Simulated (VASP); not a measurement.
# ScBi (Fm-3m) in VASP: notebook

One crystal, ScBi, is run at these levels: PBEsol; tasks: single point.

Everything below comes from runs of VASP 6.6.1. Logs are shortened: lines on timing, memory, paths and dates and some standing lists are left out, and cuts for length are marked.

### Step 1. The structure

Symmetry: Fm-3m, No. 225, cubic system. Conventional cell: a = 5.990 Å, b = 5.990 Å, c = 5.990 Å, α = 90.00°, β = 90.00°, γ = 90.00°. Sc (site symmetry m-3m) is surrounded by 6 Bi at 3.00 Å. Bi (site symmetry m-3m) is surrounded by 6 Sc at 3.00 Å.

The cell comes from a database or a generator and needn't be the stable form of this composition.

### Step 2. Single point, PBEsol

Contents of INCAR:

```
PREC = Accurate ; ENCUT = 520
EDIFF = 1E-6 ; ISMEAR = 0
SIGMA = 0.05 ; LREAL = False
LASPH = True ; NELM = 60
ALGO = Fast ; ISIF = 2
LWAVE = False ; LCHARG = False
GGA = PS ; NBANDS = 20
```

Contents of KPOINTS:

```
Automatic mesh
0
Gamma
  10 10 10
```

Contents of POSCAR:

```
ScBi
1.0
    0.0000000000      2.9950000000      2.9950000000
    2.9950000000      0.0000000000      2.9950000000
    2.9950000000      2.9950000000      0.0000000000
Sc Bi
1 1
Direct
    0.5000000000      0.5000000000      0.5000000000
    0.0000000000      0.0000000000      0.0000000000
```

Potentials or basis: VASP PAW PBE potentials, release 64 (Sc_sv, Bi_d).

Run with:

```sh
$ cat potpaw_PBE.64/Sc_sv/POTCAR potpaw_PBE.64/Bi_d/POTCAR > POTCAR
$ mpirun -np 1 vasp_std > vasp.out
```

OUTCAR:

```text
PREC = Accurate
   ENCUT = 520
   EDIFF = 1E-6
   ISMEAR = 0
   LREAL = False
   LASPH = True
   NELM = 60
   ISIF = 2
   GGA = PS

 ion  position               nearest neighbor table
   1  0.500  0.500  0.500-   2 3.00   2 3.00   2 3.00   2 3.00   2 3.00   2 3.00
   2  0.000  0.000  0.000-   1 3.00   1 3.00   1 3.00   1 3.00   1 3.00   1 3.00

  LATTYP: Found a face centered cubic cell.
 ALAT       =     5.9900000000

  Lattice vectors:

 A1 = (   0.0000000000,   2.9950000000,   2.9950000000)
 A2 = (   2.9950000000,   0.0000000000,   2.9950000000)
 A3 = (   2.9950000000,   2.9950000000,   0.0000000000)

Analysis of symmetry for initial positions (statically):
=====================================================================
 Subroutine PRICEL returns:
 Original cell was already a primitive cell.

 Routine SETGRP: Setting up the symmetry group for a
 face centered cubic supercell.

 Subroutine GETGRP returns: Found 48 space group operations
 (whereof 48 operations were pure point group operations)
 out of a pool of 48 trial point group operations.

The static configuration has the point symmetry O_h .

Analysis of symmetry for dynamics (positions and initial velocities):
=====================================================================
 Subroutine PRICEL returns:
 Original cell was already a primitive cell.

 Routine SETGRP: Setting up the symmetry group for a
 face centered cubic supercell.

 Subroutine GETGRP returns: Found 48 space group operations
 (whereof 48 operations were pure point group operations)
 out of a pool of 48 trial point group operations.

The dynamic configuration has the point symmetry O_h .

 Subroutine INISYM returns: Found 48 space group operations
 (whereof 48 operations are pure point group operations),
 and found     1 'primitive' translations

----------------------------------------------------------------------------------------

                                     Primitive cell

  volume of cell :      53.7304

  direct lattice vectors                    reciprocal lattice vectors
     0.000000000  2.995000000  2.995000000    -0.166944908  0.166944908  0.166944908
     2.995000000  0.000000000  2.995000000     0.166944908 -0.166944908  0.166944908
     2.995000000  2.995000000  0.000000000     0.166944908  0.166944908 -0.166944908

  length of vectors
     4.235569619  4.235569619  4.235569619     0.289157063  0.289157063  0.289157063

  position of ions in fractional coordinates (direct lattice)
     0.500000000  0.500000000  0.500000000
     0.000000000  0.000000000  0.000000000

  ion indices of the primitive-cell ions
[... 75 lines left out ...]
   EDIFF  = 0.1E-05   stopping-criterion for ELM
   LREAL  =      F    real-space projection
   EDIFFG = 0.1E-04   stopping-criterion for IOM
   NSW    =      0    number of steps for IOM
   IBRION =     -1    ionic relax: 0-MD 1-quasi-New 2-CG
   NFREE  =      0    steps in history (QN), initial steepest desc. (CG)
   ISIF   =      2    stress and relaxation
   ISYM   =      2    0-nonsym 1-usesym 2-fastsym
   POTIM  = 0.5000    time-step for ionic-motion
   TEBEG  =    0.0;   TEEND  =   0.0 temperature during run
   PSTRESS=    0.0 pullay stress
   NELECT =      26.0000    total number of electrons
   NUPDOWN=      -1.0000    fix difference up-down
   EMIN   =  10.00;   EMAX   =-10.00  energy-range for DOS
   EFERMI =   0.00;   METHOD = LEGACY
   ISMEAR =     0;   SIGMA  =   0.05  broadening in eV -4-tet -1-fermi 0-gaus
   EFERMI_NEDOS =   21; number of points for ismear=-14 and -15
   IALGO  =     68    algorithm
   IMIX   =      4    mixing-type and parameters
     AMIX     =   0.40;   BMIX     =  1.00
     AMIX_MAG =   1.60;   BMIX_MAG =  1.00
  volume/ion in A,a.u.               =      26.87       181.30
  Fermi-wavevector in a.u.,A,eV,Ry     =   1.285264  2.428797 22.475524  1.651904
  Thomas-Fermi vector in A             =   2.417409
   LORBIT       =      0    0 simple, 1 ext, 2 COOP (PROOUT), +10 PAW based schemes
   GGA     = PS    functional components
   LHFCALC =     F    Hartree Fock is set to
   AEXX    =    0.0000 exact exchange contribution
   IVDW    =     0    specifies the selected vdW correction
   LEPSILON=     F    determine dielectric tensor
   LRPA    =     F    only Hartree local field effects (RPA)
 non-spin polarized calculation
 RMM-DIIS sequential band-by-band and
 Gauss-broadening in eV      SIGMA  =   0.05
  energy-cutoff  :      520.00
  volume of cell :       53.73
 maximum number of plane-waves:      1460
   NGX = 15   NGY = 15   NGZ = 15

 number of electron      26.0000007 magnetization

 Free energy of the ion-electron system (eV)
  ---------------------------------------------------
  ext. energy  EPLUGINS =         0.00000000
  ---------------------------------------------------
  free energy    TOTEN  =       -12.37320325 eV

  energy without entropy =      -12.37258416  energy(sigma->0) =      -12.37289371

 E-fermi :   6.1631     XC(G=0): -10.2880

 val. band max:        6.1478927632   @ k =   0.5000   0.4000   0.0000
 cond. band min:       6.2856806928   @ k =   0.4000   0.3000   0.0000
 fundamental gap:      0.1377879295
 Fermi energy:         6.1630937154

 k-point     1 :       0.0000    0.0000    0.0000
  band No.  band energies     occupation
      1     -43.8227      2.00000
      2     -22.5339      2.00000
      3     -22.5339      2.00000
      4     -22.5339      2.00000
      5     -15.9944      2.00000
      6     -15.9944      2.00000
[... 541 lines left out ...]
     19       9.9543      0.00000
     20      13.2527      0.00000

 [... further k-points ...]

------------------------ aborting loop because EDIFF is reached ----------------------------------------

  FORCE on cell =-STRESS in cart. coord.  units (eV):
  Direction    XX          YY          ZZ          XY          YZ          ZX
  --------------------------------------------------------------------------------------
  -------------------------------------------------------------------------------------
  Total       -0.5510884     -0.5510884     -0.5510884      0.0000000     -0.0000000      0.0000000
  in kB      -16.4327940    -16.4327940    -16.4327940      0.0000000     -0.0000000      0.0000000
  external PRESSURE =     -16.4327940 kB  Pullay stress =       0.0000000 kB

 VOLUME and BASIS-vectors are now :
 -----------------------------------------------------------------------------
  energy-cutoff  :      520.00
  volume of cell :       53.73
      direct lattice vectors                 reciprocal lattice vectors
     0.000000000  2.995000000  2.995000000    -0.166944908  0.166944908  0.166944908
     2.995000000  0.000000000  2.995000000     0.166944908 -0.166944908  0.166944908
     2.995000000  2.995000000  0.000000000     0.166944908  0.166944908 -0.166944908

 POSITION                                       TOTAL-FORCE (eV/Angst)
 -----------------------------------------------------------------------------------
      2.99500      2.99500      2.99500        -0.000000      0.000000     -0.000000
      0.00000      0.00000      0.00000         0.000000      0.000000      0.000000
 -----------------------------------------------------------------------------------
    total drift:                                0.000000     -0.000000     -0.000000

  FREE ENERGIE OF THE ION-ELECTRON SYSTEM (eV)
  ---------------------------------------------------
  free  energy   TOTEN  =       -12.3732032514 eV

  energy  without entropy=      -12.3725841622  energy(sigma->0) =      -12.37289371
```

It took 22 s on 1 thread of Intel Xeon 6975P-C (Granite Rapids), shared host; peak memory 0.2 GiB.

What came out:

```yaml
Free_energy: -12.3732 eV
Pressure: -1.6 GPa
Band_gap_on_the_k_mesh: none (metal or under the smearing width)
```

Caveat: the PAW data sets were made with another functional, which shifts forces and pressure a little; spin-orbit coupling is left out, which moves the levels of the heavy elements.

### Step 3. Single point, PBEsol

This run uses another cell than the first one, of 26.71 Å³/atom, 0.994 times its volume.

Contents of INCAR:

```
SYSTEM = ScBi
  PREC = Accurate
  ENCUT = 520
  EDIFF = 1E-6
  ISMEAR = 0
  SIGMA = 0.05
  LREAL = .False.
  LASPH = .True.
  NELM = 80
  ALGO = Normal
  ISIF = 2
  LWAVE = .False.
  LCHARG = .True.
  GGA = PS
  LELF = .True.
  LVHAR = .True.
  NBANDS = 20
```

Contents of KPOINTS:

```
Automatic mesh
0
Gamma
  10 10 10
  0 0 0
```

Contents of POSCAR:

```
ScBi
1.0
    0.0000000000      2.9892142578      2.9892142578
    2.9892142578      0.0000000000      2.9892142578
    2.9892142578      2.9892142578      0.0000000000
Sc Bi
1 1
Direct
    0.5000000000      0.5000000000      0.5000000000
    0.0000000000      0.0000000000      0.0000000000
```

Potentials or basis: VASP PAW PBE potentials, release 64 (Sc_sv, Bi_d).

Run with:

```sh
$ cat potpaw_PBE.64/Sc_sv/POTCAR potpaw_PBE.64/Bi_d/POTCAR > POTCAR
$ mpirun -np 1 vasp_std > vasp.out
```

Wall time 18 s (1 thread of Intel Xeon 6975P-C (Granite Rapids), shared host); peak memory 0.19 GiB.

It converged, with:

```yaml
Free_energy: -12.3758 eV
Pressure: -1.2 GPa
Band_gap_on_the_k_mesh: none (metal or under the smearing width)
```

Levels at points of the mesh, in eV from the Fermi level:
| k point | band 10 | band 11 | band 12 | band 13 | band 14 | band 15 | band 16 | band 17 |
| --- | --- | --- | --- | --- | --- | --- | --- | --- |
| (0.00, 0.00, 0.00) | -11.81 | 0.65 | 0.65 | 0.65 | 1.07 | 1.07 | 1.24 | 1.24 |
| (0.50, 0.00, 0.00) | -10.50 | -4.71 | -1.69 | -1.69 | 1.57 | 1.57 | 1.82 | 3.28 |
| (0.50, 0.50, 0.00) | -10.47 | -3.71 | -0.98 | -0.98 | -0.49 | 1.50 | 1.94 | 1.94 |

Caveat: the PAW data sets were made with another functional, which shifts forces and pressure a little; spin-orbit coupling is left out, which moves the levels of the heavy elements.

[end of part 1 of 2]
